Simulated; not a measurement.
NaSi2P3: computed properties

Theory: DFT PBE, scalar-relativistic, plane waves, PAW.

Cutoff 420 eV; k points 12×12×12 on the computed 6-atom cell (Γ-centred); Gaussian smearing, width 0.10 eV; no spin polarisation.

The structure is relaxed at this level of theory with its symmetry kept, and needn't be the ground state of this composition.

```
Na Si P
1.0
    -1.83102    1.83102    9.67118
     1.83102   -1.83102    9.67118
     1.83102    1.83102   -9.67118
Na Si P
1 2 3
Cartesian
  0.0000 0.0000 0.0000
  0.0000 0.0000 6.2704
  0.0000 0.0000 13.0719
  1.8310 0.0000 4.8356
  0.0000 1.8310 2.1441
  0.0000 1.8310 7.5270
```

Question: Formation energy from the elements' standard states (uncorrected)?

Answer: -0.174 eV/atom.

Question: Kohn–Sham band gap?

Answer: none (metal).

Question: Density of states at the Fermi level?

Answer: 0.9 states/eV per cell.

Question: Orbital (Löwdin) character within 0.5 eV of the Fermi level?

Answer: P 3p 61 %, Si 3p 18 %, unprojected 9 %.

Question: Bulk modulus?

Answer: 57 GPa.

Question: Its pressure derivative?

Answer: 4.4.

Question: Bader charge by site (e)?

Answer: Na (1 in the cell) 0.81, Si (2 in the cell) 1.85, P (1 in the cell) -1.50, P (2 in the cell) -1.50.

The cell was found from a structure generator's guess, not taken from experiment. Löwdin shares on free-atom orbitals overweight diffuse shells.

Wall time of the runs with 6 atoms in the input, where recorded: PBE cell relaxation (2 runs), 54 s to 2.1 min each; PBE single point, 2.7 min. They ran on one thread of Intel Xeon 6975P-C (Granite Rapids). Each time covers all that its run computed. The hosts were shared, so the times are rough. The program was a development build.
